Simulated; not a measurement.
Computed with an electronic-structure code, DFT PBE, scalar-relativistic, plane waves, PAW. Settings: cutoff 420 eV, Γ-centred meshes spaced at most about 0.3 Å⁻¹, and about 0.25 Å⁻¹ or finer for metals (2π included), Gaussian smearing. No spin polarisation in the final relaxations.

All energies are static (0 K, no zero-point motion). All come from trial cells, and lower structures may exist.

Task: These unrelaxed guesses for Cd2Se3S are each relaxed within their symmetry. Order them by the energy at which they end, lowest first.
A.

```
CELL_PARAMETERS angstrom
3.43256 1.98179 4.05927
-3.43256 1.98179 4.05927
0.00000 -3.96358 4.05927
ATOMIC_POSITIONS crystal
Cd 0.72803 0.72803 0.72803
Cd 0.27197 0.27197 0.27197
Se 0.50000 0.50000 0.00000
Se 0.00000 0.50000 0.50000
Se 0.50000 0.00000 0.50000
S 0.00000 0.00000 0.00000
```

B.

```
CELL_PARAMETERS angstrom
6.03304 0.00000 0.00000
-3.01652 5.22477 0.00000
0.00000 0.00000 6.07991
ATOMIC_POSITIONS crystal
Cd 0.00000 0.00000 0.20109
Cd 0.00000 0.00000 0.79891
Se 0.15111 0.84889 0.50000
Se 0.15111 0.30222 0.50000
Se 0.69778 0.84889 0.50000
S 0.66667 0.33333 0.00000
```

C.

```
CELL_PARAMETERS angstrom
4.11289 0.00000 0.00000
0.00000 4.11289 0.00000
0.00000 0.00000 9.06078
ATOMIC_POSITIONS crystal
Cd 0.00000 0.50000 0.73761
Cd 0.50000 0.00000 0.26239
Se 0.50000 0.50000 0.00000
Se 0.00000 0.50000 0.37863
Se 0.50000 0.00000 0.62137
S 0.00000 0.00000 0.00000
```

D.

```
CELL_PARAMETERS angstrom
5.92620 0.00000 0.00000
-2.96310 5.13224 0.00000
0.00000 0.00000 6.14293
ATOMIC_POSITIONS crystal
Cd 0.33333 0.66667 0.19000
Cd 0.66667 0.33333 0.81000
Se 0.50000 0.50000 0.00000
Se 0.50000 0.00000 0.00000
Se 0.00000 0.50000 0.00000
S 0.00000 0.00000 0.50000
```

Result: C (ends in P-4m2, 0 meV/atom), D (ends in P-3m1, 264 meV/atom), B (ends in P-6m2, 0.33 eV/atom), A (ends in R-3m, 0.36 eV/atom).

Weakly bound directions are ill-defined at this level, which has no dispersion term (P-4m2), and this can change margins and order among such cells. Cells relaxed within their symmetry can be saddle points. Some structure types and database cells were kept out of the candidates from the start, so a known form may be missing.

Time and hardware: 4 of the runs behind this (PBE cell relaxation; inputs of 6 atoms) took 6.1 to 9.3 min of wall time each, on one thread of Arm Neoverse V1. Launch command: `dft run input.yaml --threads 1 --pin off --max-ram 2560MiB --backend cpu --events-out ev --progress --plain --runs-dir out`. The hosts were shared with other jobs. The program was a development build.
